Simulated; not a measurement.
**TiTe (NiAs-type structure)**

Method: PBE, scalar-relativistic; collinear spin; PAW, 420 eV, Γ-centred 10×10×6 mesh, 0.05 eV Gaussian smearing; PAW files: the program's generated set soft_2.

```cif
data_structure
_symmetry_space_group_name_H-M 'P 1'
_symmetry_Int_Tables_number 1
_cell_length_a 4.2548
_cell_length_b 4.2548
_cell_length_c 5.9118
_cell_angle_alpha 90.000
_cell_angle_beta 90.000
_cell_angle_gamma 120.000
_cell_volume 92.68
loop_
_atom_site_label
_atom_site_type_symbol
_atom_site_fract_x
_atom_site_fract_y
_atom_site_fract_z
_atom_site_occupancy
Ti1 Ti 0.00000 0.00000 0.00000 1
Ti2 Ti 0.00000 0.00000 0.50000 1
Te1 Te 0.33333 0.66667 0.25000 1
Te2 Te 0.66667 0.33333 0.75000 1
```

The Crystallography Open Database holds a cell of this formula and space group, from which this one stands far in volume, proportions or bonds. The database's entry of this formula in the relaxed cell's space group, P6_3/mmc, has axes of 3.834 × 3.834 × 6.390 Å and 20.34 Å³/atom (1963), the relaxed one 4.255 × 4.255 × 5.912 Å and 23.17.

Magnetic state: ferromagnetic, site spin moments Ti 0.94 μB.

The geometry was relaxed with PBE to a residual pressure of 0.0 GPa and stays fixed; the gap of the first row includes a band path, the others are on their meshes. A negative pressure means that the level wants a smaller cell.

| level | k-mesh | gap (eV) | P (GPa) | largest spin moment (μB) |
| --- | --- | --- | --- | --- |
| PBE | 10×10×6 | metal | 0.0 | 0.94 |
| PBEsol | 10×10×6 | metal | -3.7 | 0.92 |

Q: And under LDA (10×10×6): gap, the largest spin moment, pressure?

A: Gap zero (metallic), pressure -6.6 GPa, largest spin moment 0.74 μB.

**Why the levels differ.**

The pressures rise from LDA over PBEsol to PBE. The gradient terms favour an uneven density and so weaken the binding; PBEsol's are smaller than PBE's, and LDA has none.

No row holds spin–orbit coupling, which matters for elements this heavy.

The run wasn't fully tested for a lower electronic state.

Pressures are a third of the stress tensor's trace.

Run times: 3 of the runs behind this (inputs of 4 atoms) took 14 to 61 s of wall time each, on 2 threads of Arm Neoverse V2. Among them: LDA single point, 14 s; PBEsol single point, 14 s. Launch command: `dft run input.yaml --threads 2 --pin off --max-ram 2662MiB --backend cpu --events-out ev --progress --plain --runs-dir out`. The times give a sense of scale, and aren't a controlled comparison. The hosts were shared, so the times are rough. The program was a development build.
